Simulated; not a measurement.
**Polymorphs of TaMo2C3**

Computed with DFT PBE, scalar-relativistic, plane waves, PAW. All cells share a 420 eV cutoff and Γ-centred k meshes spaced at most about 0.3 Å⁻¹ (about 0.25 or finer for metals, 2π included). No spin polarisation.

Formation energies are uncorrected and refer to the elements' standard structures at the same level.

Temperature and zero-point effects are left out. Larger cells and other orderings weren't all tried, so the list isn't exhaustive. For metals, differences of a few meV/atom aren't resolved. These runs have no spin–orbit coupling, which can matter for Ta. The reference form of C is held partly by dispersion forces, which this level lacks.

Invented guesses and database cells were relaxed alike, and ends that match in structure were merged. ΔE counts from the first row. Coordination counts C atoms around Mo and Ta (those within 1.25 times the shortest such distance or 1.15 times the sum of covalent radii; a plus sign parts nearer from farther groups; a slash parts the counts of unlike sites). The ends were matched against large subsets of the Crystallography Open Database and the Materials Project, so a missing match doesn't prove that a structure is unreported.

```tsv
#	reached from	type and space group	atoms	Å³/atom	coordination	ΔE (meV/atom)	gap on mesh (eV)	in databases
1	a cell proposed by chemical analogy	P6_3/mmc (No. 194)	12	10.7	Ta 6, Mo 6	0	0.00	no match
2	a cell proposed by chemical analogy	P-6m2 (No. 187)	6	10.8	Ta 6, Mo 6	94	0.00	no match
3	a cell proposed by chemical analogy	P-62m (No. 189)	6	10.8	Ta 6, Mo 6	101	0.00	no match
4	a Materials Project cell	P-3m1 (No. 164)	6	10.7	Ta 6, Mo 6	153	0.00	Materials Project
5	random cell	I4mm (No. 107)	6	13.0	Ta 5, Mo 1+3	646	0.00	no match
6	random cell	P4mm (No. 99)	6	12.4	Ta 4, Mo 4/5	1010	0.00	no match
7	random cell	R3m (No. 160)	6	16.7	Ta 3, Mo 3	1395	0.00	no match
```

The lowest: Space group P6_3/mmc (No. 194), hexagonal, a = 3.040 Å, c = 15.971 Å. Ta is surrounded by 6 C at 2.20 Å, 6 Ta at 3.04 Å and 6 Mo at 3.14 Å; Mo is surrounded by 6 C at 2.17–2.24 Å, 1 Mo at 2.79 Å, 6 Mo at 3.04 Å and 3 Ta at 3.14 Å; around C on a site of symmetry 3m lie 3 Mo at 2.17 Å and 3 Ta at 2.20 Å; C on a site of symmetry -6m2 has 6 Mo at 2.24 Å. Its energy over the elements is −0.24 eV/atom. Whether it is stable depends on the other phases of the system, which aren't compared here. It is an invented cell; the lowest one relaxed from a database has Ta and Mo ordered on rock salt sites, space group P-3m1 (No. 164) and lies 153 meV/atom higher.

```yaml
crystal:
  lattice:
    - [3.04008, 0.00000, 0.00000]
    - [-1.52004, 2.63279, 0.00000]
    - [0.00000, 0.00000, 15.97104]
  atoms:
    - { symbol: Ta, position: [0.00000, 0.00000, 0.00000] }
    - { symbol: Ta, position: [0.00000, 0.00000, 0.50000] }
    - { symbol: Mo, position: [0.33333, 0.66667, 0.66272] }
    - { symbol: Mo, position: [0.33333, 0.66667, 0.83728] }
    - { symbol: Mo, position: [0.66667, 0.33333, 0.16272] }
    - { symbol: Mo, position: [0.66667, 0.33333, 0.33728] }
    - { symbol: C, position: [0.66667, 0.33333, 0.91682] }
    - { symbol: C, position: [0.33333, 0.66667, 0.08318] }
    - { symbol: C, position: [0.66667, 0.33333, 0.75000] }
    - { symbol: C, position: [0.66667, 0.33333, 0.58318] }
    - { symbol: C, position: [0.33333, 0.66667, 0.41682] }
    - { symbol: C, position: [0.33333, 0.66667, 0.25000] }
```

The second: Space group P-6m2 (No. 187), hexagonal, a = 2.956 Å, c = 8.547 Å. Around Ta lie 6 C at 2.27 Å, 2 Mo at 2.87 Å and 6 Ta at 2.96 Å; Mo is surrounded by 6 C at 2.19–2.21 Å, 7 Mo at 2.82–2.96 Å and 1 Ta at 2.87 Å; C on a site of symmetry 3m has 3 Mo at 2.19 Å and 3 Ta at 2.27 Å; C on a site of symmetry -6m2 is surrounded by 6 Mo at 2.21 Å. Counting C atoms around Mo and Ta, the first and the second both have Ta 6, Mo 6. Cells relaxed within their symmetry can be saddle points.

```
Ta Mo C
1.0
     2.95629    0.00000    0.00000
    -1.47815    2.56022    0.00000
     0.00000    0.00000    8.54692
Ta Mo C
1 2 3
Direct
  0.00000 0.00000 0.00000
  0.00000 0.00000 0.33521
  0.00000 0.00000 0.66479
  0.33333 0.66667 0.17540
  0.33333 0.66667 0.82460
  0.33333 0.66667 0.50000
```

Some types were kept out of the candidates beforehand, so the set may lack a known form.
